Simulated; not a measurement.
## Cu(100) film, 5 layers, cover Ni: surface scattering

How does Cu(100) film, 5 layers, cover Ni scatter electrons that run along the film?

Program: an electronic-structure code. Level of theory: plane-wave DFT, PBE, PAW files, collinear spin; relaxation of the atoms about the surface defect; PAW set soft_1, in the first sound run; inputs show where later runs differ. Results are calculated unless marked as measured.

### 1. The structure

The cell holds 74 atoms: 70 Cu and 4 Ni. Its edges and angles: a = 20.037 Å, b = 2.556 Å, c = 35.786 Å, α = 90.0°, β = 90.0°, γ = 90.0°. It derives from Cu. Vacuum lies along a. The structure's axis is c.

### 2. Relaxing about the defect

The neighbours of the defect are let go while the lead's layers stay on their sites, since a lead must repeat to 0.01 Å.

The input, input.yaml:

```yaml
crystal:
  lattice:
    - [20.0374, 0.0, 0.0]
    - [0.0, 2.5561627297, 0.0]
    - [0.0, 0.0, 35.7862782161]
  atoms:
    - { symbol: Cu, position: [0.2245800353, 0.0, 0.0] }
    - { symbol: Cu, position: [0.3147853514, 0.5, 0.0357142857] }
    - { symbol: Cu, position: [0.4049906675, 0.0, 0.0] }
    - { symbol: Cu, position: [0.4951959835, 0.5, 0.0357142857] }
    - { symbol: Cu, position: [0.5854012996, 0.0, 0.0] }
    - { symbol: Cu, position: [0.2245800353, 0.0, 0.0714285714] }
    - { symbol: Cu, position: [0.3147853514, 0.5, 0.1071428571] }
    - { symbol: Cu, position: [0.4049906675, 0.0, 0.0714285714] }
    - { symbol: Cu, position: [0.4951959835, 0.5, 0.1071428571] }
    - { symbol: Cu, position: [0.5854012996, 0.0, 0.0714285714] }
    - { symbol: Cu, position: [0.2245800353, 0.0, 0.1428571429] }
    - { symbol: Cu, position: [0.3147853514, 0.5, 0.1785714286] }
    - { symbol: Cu, position: [0.4049906675, 0.0, 0.1428571429] }
    - { symbol: Cu, position: [0.4951959835, 0.5, 0.1785714286] }
    - { symbol: Cu, position: [0.5854012996, 0.0, 0.1428571429] }
    - { symbol: Cu, position: [0.2245800353, 0.0, 0.2142857143] }
    - { symbol: Cu, position: [0.3147853514, 0.5, 0.25] }
    - { symbol: Cu, position: [0.4049906675, 0.0, 0.2142857143] }
    - { symbol: Cu, position: [0.4951959835, 0.5, 0.25] }
    - { symbol: Cu, position: [0.5854012996, 0.0, 0.2142857143] }
    - { symbol: Cu, position: [0.2245800353, 0.0, 0.2857142857] }
    - { symbol: Cu, position: [0.3147853514, 0.5, 0.3214285714] }
    - { symbol: Cu, position: [0.4049906675, 0.0, 0.2857142857] }
    - { symbol: Cu, position: [0.4951959835, 0.5, 0.3214285714] }
    - { symbol: Cu, position: [0.5854012996, 0.0, 0.2857142857] }
    - { symbol: Cu, position: [0.2245800353, 0.0, 0.3571428571] }
    - { symbol: Cu, position: [0.3147853514, 0.5, 0.3928571429] }
    - { symbol: Cu, position: [0.4049906675, 0.0, 0.3571428571] }
    - { symbol: Cu, position: [0.4951959835, 0.5, 0.3928571429] }
    - { symbol: Cu, position: [0.5854012996, 0.0, 0.3571428571] }
    - { symbol: Cu, position: [0.2245800353, 0.0, 0.4285714286] }
    - { symbol: Cu, position: [0.3147853514, 0.5, 0.4642857143] }
    - { symbol: Cu, position: [0.4049906675, 0.0, 0.4285714286] }
    - { symbol: Cu, position: [0.4951959835, 0.5, 0.4642857143] }
    - { symbol: Cu, position: [0.5854012996, 0.0, 0.4285714286] }
    - { symbol: Cu, position: [0.2245800353, 0.0, 0.5] }
    - { symbol: Cu, position: [0.3147853514, 0.5, 0.5357142857] }
    - { symbol: Cu, position: [0.4049906675, 0.0, 0.5] }
    - { symbol: Cu, position: [0.4951959835, 0.5, 0.5357142857] }
    - { symbol: Cu, position: [0.5854012996, 0.0, 0.5] }
    - { symbol: Cu, position: [0.2245800353, 0.0, 0.5714285714] }
    - { symbol: Cu, position: [0.3147853514, 0.5, 0.6071428571] }
    - { symbol: Cu, position: [0.4049906675, 0.0, 0.5714285714] }
    - { symbol: Cu, position: [0.4951959835, 0.5, 0.6071428571] }
    - { symbol: Cu, position: [0.5854012996, 0.0, 0.5714285714] }
    - { symbol: Cu, position: [0.2245800353, 0.0, 0.6428571429] }
    - { symbol: Cu, position: [0.3147853514, 0.5, 0.6785714286] }
    - { symbol: Cu, position: [0.4049906675, 0.0, 0.6428571429] }
    - { symbol: Cu, position: [0.4951959835, 0.5, 0.6785714286] }
    - { symbol: Cu, position: [0.5854012996, 0.0, 0.6428571429] }
    - { symbol: Cu, position: [0.2245800353, 0.0, 0.7142857143] }
    - { symbol: Cu, position: [0.3147853514, 0.5, 0.75] }
    - { symbol: Cu, position: [0.4049906675, 0.0, 0.7142857143] }
    - { symbol: Cu, position: [0.4951959835, 0.5, 0.75] }
    - { symbol: Cu, position: [0.5854012996, 0.0, 0.7142857143] }
    - { symbol: Cu, position: [0.2245800353, 0.0, 0.7857142857] }
    - { symbol: Cu, position: [0.3147853514, 0.5, 0.8214285714] }
    - { symbol: Cu, position: [0.4049906675, 0.0, 0.7857142857] }
    - { symbol: Cu, position: [0.4951959835, 0.5, 0.8214285714] }
    - { symbol: Cu, position: [0.5854012996, 0.0, 0.7857142857] }
    - { symbol: Cu, position: [0.2245800353, 0.0, 0.8571428571] }
    - { symbol: Cu, position: [0.3147853514, 0.5, 0.8928571429] }
    - { symbol: Cu, position: [0.4049906675, 0.0, 0.8571428571] }
    - { symbol: Cu, position: [0.4951959835, 0.5, 0.8928571429] }
    - { symbol: Cu, position: [0.5854012996, 0.0, 0.8571428571] }
    - { symbol: Cu, position: [0.2245800353, 0.0, 0.9285714286] }
    - { symbol: Cu, position: [0.3147853514, 0.5, 0.9642857143] }
    - { symbol: Cu, position: [0.4049906675, 0.0, 0.9285714286] }
    - { symbol: Cu, position: [0.4951959835, 0.5, 0.9642857143] }
    - { symbol: Cu, position: [0.5854012996, 0.0, 0.9285714286] }
    - { symbol: Ni, position: [0.6733222124, 0.5, 0.3928571429], spin: 1.0 }
    - { symbol: Ni, position: [0.6733222124, 0.5, 0.4642857143], spin: 1.0 }
    - { symbol: Ni, position: [0.6733222124, 0.5, 0.5357142857], spin: 1.0 }
    - { symbol: Ni, position: [0.6733222124, 0.5, 0.6071428571], spin: 1.0 }
magnetization:
  spin_polarized: true
kpoints:
  mp_grid: { grid: [1, 9, 1] }
hamiltonian:
  xc: pbe
  pseudopotentials: { kind: paw, paw: { folder: soft_1 } }
scf:
  occupations: { method: fermi_dirac, width: 0.1 }
relax:
  f_tol: 0.03
  max_steps: 40
  constraints:
    - { sites: [0, 1, 2, 3, 4, 5, 6, 7, 8, 9, 10, 11, 12, 13, 14, 15, 16, 17, 18, 19, 20, 21, 22, 23, 24, 25, 26, 27, 30, 31, 32, 35, 36, 37, 40, 41, 42, 45, 46, 47, 48, 50, 51, 52, 53, 54, 55, 56, 57, 58, 59, 60, 61, 62, 63, 64, 65, 66, 67, 68, 69] }
```

Command:

```console
> dft run input.yaml --threads 8 --pin off --max-ram 15360MiB --backend cpu --events-out ev --progress --plain --runs-dir out
```

Numbers of over 12 decimals in the logs are rounded to 6 here.

The program printed:

```text
Engine: dft, x86_64-unknown-linux-gnu
Pseudopotentials: kind: paw
Pseudopotential: Cu, paw, valence charge 19, recommended cutoff 420 eV (normal), soft_1/Cu.paw
Pseudopotential: Ni, paw, valence charge 18, recommended cutoff 420 eV (normal), soft_1/Ni.paw
Functional definition: PBE
  parameter kappa = 0.804
  parameter beta = 0.066725
  exchange = pbe_x(kappa = kappa, mu = beta*pi^2/3)
  correlation = pbe_c(beta = beta)
Crystal: 74 atoms, lattice volume = 1832.932 Å³
Basis set: ecut = 420 eV, 35929 PW (Γ), exchange–correlation on 270×36×480 points (8 copies of the dense FFT grid, shifted against one another)
Bands: 844, of which v1, the nominal top of the filled ones, is band 701 counted from 1 (700 counted from 0)
Symmetry: 4 space group operations
Space group: Pmm2 (ITA 25), of the structure as read, at distance tolerance 1.2e-4 Å
Magnetic group: BNS 25.57 (UNI 155), of the structure as read, at distance tolerance 1.2e-4 Å
k-points: 5 of 9
Non-local potential: Cu, projectors of the file, l = 0: 3, l = 1: 2, l = 2: 3, l = 3: 1
Non-local potential: Ni, projectors of the file, l = 0: 3, l = 1: 2, l = 2: 3, l = 3: 1
PAW form: soft (Blöchl's): semilocal exchange-correlation on the pseudo side does not see the compensation charge
PAW one-centre angular grid: Cu, 590 points (default); XC on 64 Gauss nodes
PAW one-centre angular grid: Ni, 590 points (default); XC on 64 Gauss nodes
Initial density: superposition of atomic densities (neutral atoms: chi_scale 0, normalization atom)
Starting moments: Σ|m| = 4 μB on 4 of 74 sites
Initial wavefunctions: pseudopotential atomic-orbital guess
Functional: x = pbe(κ = 0.804, μ = 0.219515), c = pbe(β = 0.066725)
SCF iter   1: F=—  HF=-487156.040139 eV  |F-HF|=—  |Δ(HF+E_count)|=         —  Δρ=9.39e-2 (↑9.11e-2 ↓9.39e-2)  dr2=5.20e2  dr2_m=1.08e0  M=2.046 μB ∫|m|=2.590 μB  β_m=0.30  ethr=3.10e-3  ⟨swp⟩=13.6  Hψ=42356  notcnv=0  defer=888
Mixer restart at iter 1: flushing history
preconditioner: auto → LDOS  [metal: Δε(μ)=0.023 eV  Ē_g=7.640 eV  σ=0.100 eV  W_gap=0.06  n_scr=474 (ndim 8)  ℏωp=24.7 eV  f_vac=0.477  D(μ)=42.72/eV (n_scr^D=242)]
spin=Collinear: LDOS preconditioning applied to the charge; magnetization (m = ρ↑ − ρ↓) channel mixes plain (no charge-response kernel on spin).
SCF iter   2: F=—  HF=-487103.951220 eV  |F-HF|=—  |Δ(HF+E_count)|=    5.21e1  Δρ=2.45e-2 (↑1.63e-2 ↓2.45e-2)  dr2=7.83e1  dr2_m=4.66e-1  M=2.131 μB ∫|m|=2.656 μB  β_m=0.29  ethr=3.10e-3  ⟨swp⟩=3.6  Hψ=19119  notcnv=0  defer=1001
SCF iter   3: F=—  HF=-487100.972945 eV  |F-HF|=—  |Δ(HF+E_count)|=    2.98e0  Δρ=1.78e-2 (↑1.41e-2 ↓1.78e-2)  dr2=4.41e1  dr2_m=1.51e-1  M=2.314 μB ∫|m|=2.822 μB  β_m=0.39  ethr=3.10e-3  ⟨swp⟩=2.0  Hψ=12565  notcnv=0  defer=1042
SCF iter   4: F=—  HF=-487102.348322 eV  |F-HF|=—  |Δ(HF+E_count)|=    1.38e0  Δρ=4.18e-3 (↑3.71e-3 ↓4.18e-3)  dr2=3.21e0  dr2_m=7.60e-3  M=2.469 μB ∫|m|=2.913 μB  β_m=0.42  ethr=3.10e-3  ⟨swp⟩=2.0  Hψ=9247  notcnv=0  defer=1032
SCF iter   5: F=—  HF=-487102.917338 eV  |F-HF|=—  |Δ(HF+E_count)|=   5.69e-1  Δρ=4.12e-3 (↑4.05e-3 ↓4.12e-3)  dr2=1.03e0  dr2_m=3.19e-3  M=2.442 μB ∫|m|=2.889 μB  β_m=0.37  ethr=2.29e-4  ⟨swp⟩=2.0  Hψ=12628  notcnv=0  defer=1028
SCF iter   6: F=—  HF=-487103.154198 eV  |F-HF|=—  |Δ(HF+E_count)|=   2.37e-1  Δρ=1.26e-3 (↑1.23e-3 ↓1.26e-3)  dr2=6.53e-2  dr2_m=2.45e-3  M=2.410 μB ∫|m|=2.860 μB  β_m=0.47  ethr=7.36e-5  ⟨swp⟩=2.0  Hψ=12834  notcnv=0  defer=1032
SCF iter   7: F=—  HF=-487103.221186 eV  |F-HF|=—  |Δ(HF+E_count)|=         —  Δρ=1.55e-3 (↑1.40e-3 ↓1.55e-3)  dr2=2.85e-2  dr2_m=3.35e-2  M=2.221 μB ∫|m|=2.652 μB  β_m=0.47  ethr=4.66e-6  ⟨swp⟩=2.1  Hψ=13417  notcnv=0  defer=1036
SCF iter   8: F=—  HF=-487103.235192 eV  |F-HF|=—  |Δ(HF+E_count)|=   1.40e-2  Δρ=1.23e-3 (↑1.04e-3 ↓1.23e-3)  dr2=1.53e-2  dr2_m=2.02e-2  M=2.165 μB ∫|m|=2.585 μB  β_m=0.53  ethr=2.04e-6  ⟨swp⟩=2.0  Hψ=12357  notcnv=0  defer=1036
SCF iter   9: F=—  HF=-487103.247289 eV  |F-HF|=—  |Δ(HF+E_count)|=   1.21e-2  Δρ=1.25e-3 (↑1.25e-3 ↓1.08e-3)  dr2=5.13e-2  dr2_m=1.50e-3  M=2.128 μB ∫|m|=2.530 μB  β_m=0.73  ethr=1.09e-6  ⟨swp⟩=2.5  Hψ=15590  notcnv=0  defer=1036
SCF iter  10: F=—  HF=-487103.236099 eV  |F-HF|=—  |Δ(HF+E_count)|=   1.12e-2  Δρ=3.52e-4 (↑3.45e-4 ↓3.52e-4)  dr2=5.64e-3  dr2_m=4.08e-5  M=2.075 μB ∫|m|=2.460 μB  β_m=0.62  ethr=1.09e-6  ⟨swp⟩=2.0  Hψ=15529  notcnv=0  defer=1036
SCF iter  11: F=—  HF=-487103.235814 eV  |F-HF|=—  |Δ(HF+E_count)|=   2.85e-4  Δρ=1.58e-4 (↑1.55e-4 ↓1.58e-4)  dr2=1.05e-3  dr2_m=1.39e-5  M=2.081 μB ∫|m|=2.466 μB  β_m=0.51  ethr=4.02e-7  ⟨swp⟩=2.9  Hψ=15515  notcnv=0  defer=1036
SCF iter  12: F=—  HF=-487103.235855 eV  |F-HF|=—  |Δ(HF+E_count)|=   4.08e-5  Δρ=4.92e-5 (↑4.26e-5 ↓4.92e-5)  dr2=8.30e-5  dr2_m=1.25e-5  M=2.086 μB ∫|m|=2.471 μB  β_m=0.49  ethr=7.51e-8  ⟨swp⟩=2.8  Hψ=15249  notcnv=0  defer=1036
SCF iter  13: F=—  HF=-487103.235895 eV  |F-HF|=—  |Δ(HF+E_count)|=   3.92e-5  Δρ=2.92e-5 (↑2.92e-5 ↓2.68e-5)  dr2=3.08e-5  dr2_m=4.00e-6  M=2.088 μB ∫|m|=2.473 μB  β_m=0.48  ethr=5.92e-9  ⟨swp⟩=2.9  Hψ=15339  notcnv=0  defer=1036
SCF iter  14: F=—  HF=-487103.235906 eV  |F-HF|=—  |Δ(HF+E_count)|=   1.11e-5  Δρ=2.00e-5 (↑2.00e-5 ↓1.73e-5)  dr2=1.01e-5  dr2_m=2.47e-6  M=2.090 μB ∫|m|=2.474 μB  β_m=0.54  ethr=2.19e-9  ⟨swp⟩=2.0  Hψ=12293  notcnv=0  defer=1036
SCF iter  15: F=—  HF=-487103.235909 eV  |F-HF|=—  |Δ(HF+E_count)|=   3.59e-6  Δρ=1.04e-5 (↑9.69e-6 ↓1.04e-5)  dr2=3.23e-6  dr2_m=5.17e-7  M=2.091 μB ∫|m|=2.475 μB  β_m=0.50  ethr=7.21e-10  ⟨swp⟩=2.0  Hψ=13360  notcnv=0  defer=1036
SCF iter  16: F=-487103.235902 eV  HF=-487103.235910 eV  |F-HF|=7.64e-6  |Δ(HF+E_count)|=   2.80e-7  Δρ=1.02e-5 (↑3.41e-6 ↓1.02e-5)  dr2=7.97e-6  dr2_m=3.27e-7  M=2.091 μB ∫|m|=2.475 μB  ethr=2.31e-10  ⟨swp⟩=1.0  Hψ=21435  notcnv=0
SCF 1 converged in 16 iterations: F = -487103.235902 eV  dr2 = 7.97e-6
  greatest PAW one-centre occupation: 1.001 electrons in one spin orbital (limit 2), on the Ni atom at site 73 (counted from 0), in its partial waves of l = 1
relax step   1: F+E_penalty+E_count = -487103.23590186 eV  Δ(F+E_penalty+E_count) = +0.000e0 eV  max|allowed force component| = 4.627e-1 eV/Å  Δτ_max = 0.0000 Å  (16 SCF iters, dr2 threshold 2.25e-5 eV, accepted)
Initial density: handed on by an earlier stage of this run
Starting moments: Σ|m| = 4 μB on 4 of 74 sites; this step starts from the density that it was given
Initial wavefunctions: those handed on with the density
iter 1 solved again at ethr=4.92e-6 eV; its pass at ethr=3.10e-3 eV (dr2=6.89e-2 eV) is discarded
[...]
Free energy (F): -487103.368448 eV
Harris-Foulkes:  -487103.368448 eV  (|F-HF|=7.30e-8)
Internal energy: -487102.283440 eV  (E = F + TS)
E sigma→0 (E₀):  -487102.825944 eV
Entropy (-TS):   -1.085008 eV (-14.662 meV/atom)
Fermi energy:    5.437615 eV
--- Per-component energies (eV) ---
  E_band       = -41990.129538
  E_kinetic    = 19643.928810
  E_local      = -2157896.710430  (includes V_loc(G=0)·N_el)
  E_nonlocal   = 61951.822618
  E_hartree    = 1047779.641350
  E_xc         = -5232.052889
  E_vxc        = -6751.164631  (∫ρ·V_xc dr)
  E_paw        = -133786.022364  (= ΣΔE_a)
  E_vpaw       = -54497.377131  (= ΣTr[D̂ρ^β])
  E_aug_tail   = 0.070677  (compensation charges beyond the density's cutoff)
  E_ewald      = 680437.038788
  E_smearing   = -1.085008  (= −TS)
  E_closure    = -0.000000  (closes the sum)
  Σ components = -487103.368448   (vs F -487103.368448, Δ=0.00e0)
--- Forces (eV/Å), atoms counted from 1 ---
  atom   1  Cu     0.15405685     0.00000000     0.00000000
  atom   2  Cu    -0.23691420    -0.00000000    -0.00223789
  atom   3  Cu     0.00360707     0.00000000     0.00000000
  atom   4  Cu     0.23143112     0.00000000    -0.00382218
  atom   5  Cu    -0.15608679     0.00000000     0.00000000
  atom   6  Cu     0.15652885     0.00000000     0.00531764
  atom   7  Cu    -0.23864066    -0.00000000    -0.00609746
  atom   8  Cu     0.00432312     0.00000000     0.00589532
  atom   9  Cu     0.23258408    -0.00000000    -0.00392461
  atom  10  Cu    -0.15511429     0.00000000     0.00542206
  atom  11  Cu     0.15611375    -0.00000000     0.00048170
  atom  12  Cu    -0.23596444     0.00000000     0.00196775
  atom  13  Cu     0.00136174     0.00000000     0.00451232
  atom  14  Cu     0.23476688     0.00000000    -0.00694886
  atom  15  Cu    -0.15608844    -0.00000000     0.00655389
  atom  16  Cu     0.15240456     0.00000000    -0.00345086
  atom  17  Cu    -0.23400253     0.00000000     0.00159670
  atom  18  Cu    -0.00389740     0.00000000    -0.00041153
  atom  19  Cu     0.23772517     0.00000000    -0.00296780
  atom  20  Cu    -0.15875494    -0.00000000     0.00912350
  atom  21  Cu     0.15281318     0.00000000    -0.00521528
  atom  22  Cu    -0.22990350     0.00000000    -0.00057183
  atom  23  Cu    -0.00819999     0.00000000    -0.01260450
  atom  24  Cu     0.33065223     0.00000000     0.06286979
  atom  25  Cu    -0.14645548    -0.00000000    -0.02554696
  atom  26  Cu     0.14880522     0.00000000     0.00012038
  atom  27  Cu    -0.21998008     0.00000000     0.00188600
  atom  28  Cu     0.02017009     0.00000000    -0.01562808
  atom  29  Cu    -0.00559492    -0.00000000     0.01818229
  atom  30  Cu    -0.01466981     0.00000000     0.01693221
  atom  31  Cu     0.14185884     0.00000000     0.00203027
  atom  32  Cu    -0.21708421    -0.00000000     0.00264877
  atom  33  Cu     0.01120274     0.00000000    -0.10045245
  atom  34  Cu     0.01430177     0.00000000    -0.00027838
  atom  35  Cu     0.01080072     0.00000000     0.01283294
  atom  36  Cu     0.13942639     0.00000000     0.00000000
  atom  37  Cu    -0.21708421    -0.00000000    -0.00264877
  atom  38  Cu    -0.07813927     0.00000000     0.00000000
  atom  39  Cu     0.01430177    -0.00000000     0.00027838
  atom  40  Cu     0.01016664     0.00000000     0.00000000
[...]
atom  63  Cu     0.00136174     0.00000000    -0.00451232
  atom  64  Cu     0.23258408    -0.00000000     0.00392461
  atom  65  Cu    -0.15608844     0.00000000    -0.00655389
  atom  66  Cu     0.15652885     0.00000000    -0.00531764
  atom  67  Cu    -0.23691420    -0.00000000     0.00223789
  atom  68  Cu     0.00432312     0.00000000    -0.00589532
  atom  69  Cu     0.23143112    -0.00000000     0.00382218
  atom  70  Cu    -0.15511429     0.00000000    -0.00542206
  atom  71  Ni    -0.01436257     0.00000000     0.00995229
  atom  72  Ni     0.00132354     0.00000000     0.00324665
  atom  73  Ni     0.00132354     0.00000000    -0.00324665
  atom  74  Ni    -0.01436257     0.00000000    -0.00995229
  max |Σ_I F_I| component: 1.11e-4 eV/Å
--- Relaxed structure (4 steps of the walk, 4 accepted, 0 SCFs on fresh bases) ---
  F+E_penalty+E_count = -487103.36844774 eV   max|allowed force component| = 1.818e-2 eV/Å
  atoms:
    - { symbol: Cu, position: [0.2245800353, 0.0, 0.0] }
    - { symbol: Cu, position: [0.3147853514, 0.5, 0.035714] }
    - { symbol: Cu, position: [0.4049906675, 0.0, 0.0] }
    - { symbol: Cu, position: [0.4951959835, 0.5, 0.035714] }
    - { symbol: Cu, position: [0.5854012996, 0.0, 0.0] }
    - { symbol: Cu, position: [0.2245800353, 0.0, 0.071429] }
    - { symbol: Cu, position: [0.3147853514, 0.5, 0.107143] }
    - { symbol: Cu, position: [0.4049906675, 0.0, 0.071429] }
    - { symbol: Cu, position: [0.4951959835, 0.5, 0.107143] }
    - { symbol: Cu, position: [0.5854012996, 0.0, 0.071429] }
    - { symbol: Cu, position: [0.2245800353, 0.0, 0.142857] }
    - { symbol: Cu, position: [0.3147853514, 0.5, 0.178571] }
    - { symbol: Cu, position: [0.4049906675, 0.0, 0.142857] }
    - { symbol: Cu, position: [0.4951959835, 0.5, 0.178571] }
    - { symbol: Cu, position: [0.5854012996, 0.0, 0.142857] }
    - { symbol: Cu, position: [0.2245800353, 0.0, 0.214286] }
    - { symbol: Cu, position: [0.3147853514, 0.5, 0.250000] }
    - { symbol: Cu, position: [0.4049906675, 0.0, 0.214286] }
    - { symbol: Cu, position: [0.4951959835, 0.5, 0.250000] }
    - { symbol: Cu, position: [0.5854012996, 0.0, 0.214286] }
    - { symbol: Cu, position: [0.2245800353, 0.0, 0.2857142857] }
    - { symbol: Cu, position: [0.3147853514, 0.5, 0.3214285714] }
    - { symbol: Cu, position: [0.4049906675, 0.0, 0.2857142857] }
    - { symbol: Cu, position: [0.4951959835, 0.5, 0.3214285714] }
    - { symbol: Cu, position: [0.5854012996, 0.0, 0.2857142857] }
    - { symbol: Cu, position: [0.2245800353, 0.0, 0.3571428571] }
    - { symbol: Cu, position: [0.3147853514, 0.5, 0.392857] }
    - { symbol: Cu, position: [0.4049906675, 0.0, 0.3571428571] }
    - { symbol: Cu, position: [0.496079, 0.5, 0.392062] }
    - { symbol: Cu, position: [0.590841, 0, 0.356340] }
    - { symbol: Cu, position: [0.2245800353, 0.0, 0.428571] }
    - { symbol: Cu, position: [0.3147853514, 0.5, 0.464286] }
    - { symbol: Cu, position: [0.4049906675, 0.0, 0.428571] }
    - { symbol: Cu, position: [0.493875, 0.5, 0.464137] }
    - { symbol: Cu, position: [0.583377, 0, 0.429046] }
    - { symbol: Cu, position: [0.2245800353, 0.0, 0.500000] }
    - { symbol: Cu, position: [0.3147853514, 0.5, 0.5357142857] }
    - { symbol: Cu, position: [0.4049906675, 0.0, 0.500000] }
    - { symbol: Cu, position: [0.493875, 0.5, 0.535863] }
    - { symbol: Cu, position: [0.583468, 0.0, 0.500000] }
[...]
- { symbol: Cu, position: [0.4951959835, 0.5, 0.8214285714] }
    - { symbol: Cu, position: [0.5854012996, 0.0, 0.7857142857] }
    - { symbol: Cu, position: [0.2245800353, 0.0, 0.8571428571] }
    - { symbol: Cu, position: [0.3147853514, 0.5, 0.892857] }
    - { symbol: Cu, position: [0.4049906675, 0.0, 0.8571428571] }
    - { symbol: Cu, position: [0.4951959835, 0.5, 0.892857] }
    - { symbol: Cu, position: [0.5854012996, 0.0, 0.8571428571] }
    - { symbol: Cu, position: [0.2245800353, 0.0, 0.928571] }
    - { symbol: Cu, position: [0.3147853514, 0.5, 0.964286] }
    - { symbol: Cu, position: [0.4049906675, 0.0, 0.928571] }
    - { symbol: Cu, position: [0.4951959835, 0.5, 0.964286] }
    - { symbol: Cu, position: [0.5854012996, 0.0, 0.928571] }
    - { symbol: Ni, position: [0.670300, 0.5, 0.397186] }
    - { symbol: Ni, position: [0.669960, 0.5, 0.465259] }
    - { symbol: Ni, position: [0.669960, 0.5, 0.534741] }
    - { symbol: Ni, position: [0.670300, 0.5, 0.602814] }
[key lines of the parts left out:]
SCF converged after 13 iterations
Magnetization: 2.0020 μB (702.0010 up, 699.9990 down)
```

Run time: 66 min. Hardware: 8 threads of Intel Xeon at 2.70GHz, shared host; peak memory 11 GiB.

The steps of the relaxation:

```csv
step,energy less that of the first step (eV),largest force component (eV/Å)
1,0.0000,0.4627
2,-0.0775,0.3007
3,-0.1315,0.0702
4,-0.1325,0.0182
```

Forces are held to the 4 operations that the run works with; a distortion that breaks them can't arise in this run.

The atoms that moved most (Å):

| atom | dx | dy | dz | length |
| --- | --- | --- | --- | --- |
| Ni74 | -0.061 | 0.000 | -0.155 | 0.166 |
| Ni71 | -0.061 | 0.000 | 0.155 | 0.166 |
| Cu30 | 0.109 | 0.000 | -0.029 | 0.113 |
| Cu50 | 0.109 | 0.000 | 0.029 | 0.113 |
| Ni72 | -0.067 | 0.000 | 0.035 | 0.076 |
| Ni73 | -0.067 | 0.000 | -0.035 | 0.076 |
| Cu45 | -0.041 | 0.000 | -0.017 | 0.044 |
| Cu35 | -0.041 | 0.000 | 0.017 | 0.044 |

This step gave:

| Item | Value |
| --- | --- |
| free energy | -487103.3684 eV |
| energy at zero smearing | -487102.8259 eV |
| Fermi energy | 5.438 eV |
| magnetization | 2.002 μB |
| absolute magnetization | 2.358 μB |

The largest force component on a free atom ends at 0.018 eV/Å, under the tolerance of 0.03, after 4 steps.

(Continued in part 2 of 2.)

[Logs are printed without paths, hosts, clocks, repeated set-up lines and the standing remarks that a program may print on its own settings, such as how far it seeks lower states.]

[Hosts, paths, dates, database ids (printed as entryN), source tags and the programs' standing remarks are cut or masked in the printed files.]
